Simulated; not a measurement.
**ZrS (rocksalt): other levels of theory at one geometry**

Aim: keep the cell of ZrS (rocksalt) fixed and change the level of theory, to see how the gap and the pressure move.

Method: DFT at several levels, plane waves, PAW.

1 further run of the same task is left out (it didn't finish). Runs told in other sessions of the task aren't counted.

## (1) Starting point

Symmetry: Fm-3m, No. 225, cubic system. The conventional cell has a = 5.227 Å, b = 5.227 Å, c = 5.227 Å, α = 90.00°, β = 90.00°, γ = 90.00°. Around Zr (site symmetry m-3m) lie 6 S at 2.61 Å. S (site symmetry m-3m) is surrounded by 6 Zr at 2.61 Å.

As a file:

```cif
data_structure
_symmetry_space_group_name_H-M 'Fm-3m'
_symmetry_Int_Tables_number 225
_cell_length_a 5.2268
_cell_length_b 5.2268
_cell_length_c 5.2268
_cell_angle_alpha 90.000
_cell_angle_beta 90.000
_cell_angle_gamma 90.000
_cell_volume 142.79
loop_
_atom_site_label
_atom_site_type_symbol
_atom_site_symmetry_multiplicity
_atom_site_Wyckoff_symbol
_atom_site_fract_x
_atom_site_fract_y
_atom_site_fract_z
_atom_site_occupancy
Zr1 Zr 4 b 0.50000 0.00000 0.00000 1
S1 S 4 a 0.00000 0.00000 0.00000 1
```

An earlier run at PBE left this cell at 17.849 Å³/atom and 0.00 GPa (12×12×12 mesh), a metal on this mesh.

Levels to run: PBE+SOC; r²SCAN; PBEsol; LDA. Hardware: 4 threads of Arm Neoverse V1, shared host.

## (2) PBE+SOC

Input file input.yaml:

```yaml
crystal:
  lattice:
    - [0.0, 2.6134080416, 2.6134080416]
    - [2.6134080416, 0.0, 2.6134080416]
    - [2.6134080416, 2.6134080416, 0.0]
  atoms:
    - { symbol: Zr, position: [0.5, 0.5, 0.5] }
    - { symbol: S, position: [0.0, 0.0, 0.0] }
basis:
  ecutwfc: 420
  ecutrho_ratio: 4
kpoints:
  mp_grid: { grid: [12, 12, 12] }
hamiltonian:
  xc: pbe
scf:
  occupations: { method: gaussian, width: 0.05 }
output:
  forces: true
  stress: true
  eigenvalues: true
  populations: true
  dos: { projected: true, de: 0.02 }
  write_density: true
  write_potential: true
  elf: true
  volumetric_format: npy
magnetization:
  noncollinear: true
  spin_orbit: true
```

The run is started by

```sh
> dft run input.yaml --threads 4 --pin off --max-ram 7168MiB --backend cpu --events-out ev --progress --plain --runs-dir out
```

After this run come: r²SCAN; PBEsol; LDA.

Before running it: what results should come out? Wanted: for each run, pressure.

As calculated:

| level | mesh | gap on the mesh (eV) | pressure (GPa) | time |
| --- | --- | --- | --- | --- |
| PBE | 12×12×12 | metal | 0.0 | 5.4 s* |
| LDA | 12×12×12 | metal | -7.6 | 1.1 s |
| PBEsol | 12×12×12 | metal | -4.9 | 1.2 s |
| PBE+SOC | 12×12×12 | metal | 0.0 | 6 s* |
| r²SCAN | 12×12×12 | metal | -0.3 | 2.4 s |

Times are on 4 threads of Arm Neoverse V1, shared host. * Includes bands or densities of states.

The pressure runs from -7.6 GPa (LDA) to 0.0 GPa (PBE+SOC); a negative pressure means that level wants a smaller cell, a positive one a larger cell. Every level gives a metal. Total energies of different levels have different zeros and can't be compared.
